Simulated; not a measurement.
Relaxing Sr3Zn

Theory: DFT PBE, scalar-relativistic, plane waves, PAW. Cutoff 420 eV, Γ-centred k mesh, Gaussian smearing, no spin polarisation in the final step.

Sr3Zn was placed on the A15 structure type (Pm-3n, No. 223), with Zn in place of Si, Sr in place of Cr, at a guessed volume.

```
CELL_PARAMETERS angstrom
6.94787 0.00000 0.00000
0.00000 6.94787 0.00000
0.00000 0.00000 6.94787
ATOMIC_POSITIONS crystal
Sr 0.00000 0.50000 0.25000
Sr 0.00000 0.50000 0.75000
Sr 0.25000 0.00000 0.50000
Sr 0.75000 0.00000 0.50000
Sr 0.50000 0.75000 0.00000
Sr 0.50000 0.25000 0.00000
Zn 0.00000 0.00000 0.00000
Zn 0.50000 0.50000 0.50000
```

Cell and atoms relax at zero pressure; the relaxation can't lower the symmetry of the start.

Energies over the elements count from the elements' standard structures at the same level, with no empirical corrections.

Task: Describe the relaxed structure.

Result: It keeps Pm-3n (No. 223). The result has the A15 structure. Conventional cell: a = 6.985 Å. Sr is coordinated by 2 Sr at 3.49 Å, 4 Zn at 3.90 Å and 8 Sr at 4.28 Å; Zn has 12 Sr at 3.90 Å.

```
Sr Zn
1.0
     6.98486    0.00000    0.00000
     0.00000    6.98486    0.00000
     0.00000    0.00000    6.98486
Sr Zn
6 2
Cartesian
  0.0000 3.4924 1.7462
  0.0000 3.4924 5.2386
  1.7462 0.0000 3.4924
  5.2386 0.0000 3.4924
  3.4924 5.2386 0.0000
  3.4924 1.7462 0.0000
  0.0000 0.0000 0.0000
  3.4924 3.4924 3.4924
```

Task: What are its volume, energy, density and gap?

Result: The volume per atom is 42.60 Å³, the density is 3.20 g/cm³ and the energy over the elements is 0.15 eV/atom. The gap on the 6×6×6 mesh is 0 eV (a metal).

The final run used a 6×6×6 mesh on its 8-atom cell and 0.10 eV smearing. The k mesh leaves about 4 meV/atom of noise in metals. A structure relaxed within its symmetry needn't be a true minimum. The steps took roughly 29 core-seconds in all.

Cost: 2 runs of about 0.48 core-minutes in all, on AMD EPYC 9B45 (Zen 5) (shared hosts).